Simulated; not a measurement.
Method: DFT PBE, scalar-relativistic, plane waves, PAW, and for the lanthanide a 4f-in-core norm-conserving potential. All cells share a 690 eV cutoff and Γ-centred k meshes spaced at most about 0.3 Å⁻¹ (about 0.25 or finer for metals, 2π included). No spin polarisation.

Each guess is relaxed in cell and atoms at zero pressure, on a coarse mesh first where it starts far from rest and then on a converged one. The steps can't lower the symmetry of the start, but it can rise. Energies are static (0 K, no zero-point motion).

Two unrelaxed guesses for TmF:

Guess 1.

```
CELL_PARAMETERS angstrom
3.34961 0.00000 0.00000
0.00000 3.34961 0.00000
0.00000 0.00000 3.18344
ATOMIC_POSITIONS crystal
Tm 0.00000 0.00000 0.00000
F 0.50000 0.50000 0.50000
```

Guess 2.

```
CELL_PARAMETERS angstrom
0.00000 2.43055 2.43055
2.43055 0.00000 2.43055
2.43055 2.43055 0.00000
ATOMIC_POSITIONS crystal
Tm 0.50000 0.50000 0.50000
F 0.00000 0.00000 0.00000
```

Question: Do they relax into the same structure? If not, which is lower?

Answer: No. Guess 2 ends lower, by 0.47 eV/atom. Guess 1: P4/mmm at 17.9 Å³/atom → Pm-3m (caesium chloride type) at 17.8 Å³/atom; Guess 2: Fm-3m at 14.4 Å³/atom → Fm-3m (rock salt type) at 16.9 Å³/atom. Counting F atoms around Tm (those within 1.25 times the shortest such distance or 1.15 times the sum of covalent radii, 1.27 where that leaves under three), the end of guess 1 has Tm 8 and the end of guess 2 has Tm 6. End of guess 1. Conventional cell: a = 3.288 Å. Tm is surrounded by 8 F at 2.85 Å and 6 Tm at 3.29 Å; F has 8 Tm at 2.85 Å and 6 F at 3.29 Å. End of guess 2. Conventional cell: a = 5.129 Å. Tm is surrounded by 6 F at 2.56 Å; F has 6 Tm at 2.56 Å.

Ends held by symmetry can be saddle points. Neither end is the lowest form computed: that has space group P4/mmm (No. 123) and lies 0.46 eV/atom below the better end. Some structure types and database cells were kept out of the candidates from the start, so a known form may be missing.

The lanthanide is trivalent by construction, without f bands, f moments or other valences.
